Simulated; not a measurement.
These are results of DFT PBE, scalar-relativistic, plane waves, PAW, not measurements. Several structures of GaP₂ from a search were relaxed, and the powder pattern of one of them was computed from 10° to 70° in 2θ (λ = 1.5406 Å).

Cu Kα1 powder pattern (kinematic, no thermal factors).
```tsv
2θ (°)	relative intensity
23.05	42
28.50	6
29.13	39
30.43	100
33.84	15
34.38	17
36.19	5
39.16	5
42.63	46
46.69	51
47.11	12
48.15	19
50.06	19
51.26	20
53.77	9
54.72	7
55.80	8
57.71	20
58.51	3
58.98	10
62.15	6
63.32	2
64.35	8
65.33	2
69.13	3
69.52	6
```

Question: Which structure gives it?
A.

```cif
data_structure
_symmetry_space_group_name_H-M 'Pnnm'
_symmetry_Int_Tables_number 58
_cell_length_a 4.9602
_cell_length_b 6.1256
_cell_length_c 3.6409
_cell_angle_alpha 90.000
_cell_angle_beta 90.000
_cell_angle_gamma 90.000
_cell_volume 110.63
loop_
_atom_site_label
_atom_site_type_symbol
_atom_site_symmetry_multiplicity
_atom_site_Wyckoff_symbol
_atom_site_fract_x
_atom_site_fract_y
_atom_site_fract_z
_atom_site_occupancy
Ga1 Ga 2 c 0.50000 0.00000 0.50000 1
P1 P 4 g 0.16578 0.10692 0.00000 1
```

B.

```cif
data_structure
_symmetry_space_group_name_H-M 'R-3m:H'
_symmetry_Int_Tables_number 166
_cell_length_a 3.8369
_cell_length_b 3.8369
_cell_length_c 30.0233
_cell_angle_alpha 90.000
_cell_angle_beta 90.000
_cell_angle_gamma 120.000
_cell_volume 382.78
loop_
_atom_site_label
_atom_site_type_symbol
_atom_site_symmetry_multiplicity
_atom_site_Wyckoff_symbol
_atom_site_fract_x
_atom_site_fract_y
_atom_site_fract_z
_atom_site_occupancy
Ga1 Ga 6 c 0.33333 0.66667 0.93090 1
P1 P 6 c 0.33333 0.66667 0.84786 1
P2 P 6 c 0.66667 0.33333 0.95299 1
```

C.

```cif
data_structure
_symmetry_space_group_name_H-M 'P-3m1'
_symmetry_Int_Tables_number 164
_cell_length_a 3.8150
_cell_length_b 3.8150
_cell_length_c 10.1422
_cell_angle_alpha 90.000
_cell_angle_beta 90.000
_cell_angle_gamma 120.000
_cell_volume 127.83
loop_
_atom_site_label
_atom_site_type_symbol
_atom_site_symmetry_multiplicity
_atom_site_Wyckoff_symbol
_atom_site_fract_x
_atom_site_fract_y
_atom_site_fract_z
_atom_site_occupancy
Ga1 Ga 2 d 0.66667 0.33333 0.70724 1
P1 P 2 d 0.33333 0.66667 0.04335 1
P2 P 2 d 0.66667 0.33333 0.36289 1
```

Answer: A. Its strongest line, at 2θ = 30.43°, has d = λ/(2 sin θ) = 2.935 Å and is the (1 0 1) reflection of the conventional Pnnm cell with a = 4.960 Å, b = 6.126 Å, c = 3.641 Å. The others have their strongest lines at 27.0° (P-3m1); 27.5° (R-3m). In energy it is the lowest of those shown.

These are computed cells and needn't be stable.

Cost: 3 of the runs behind this (PBE cell relaxation; inputs of 6 atoms) needed 43 s to 2.4 min of wall time each, on one thread of Intel Xeon 6975P-C (Granite Rapids). Launch command: `dft run input.yaml --threads 1 --pin off --max-ram 2560MiB --backend cpu --events-out ev --progress --plain --runs-dir out`. The hosts were shared, and the program was a development build.
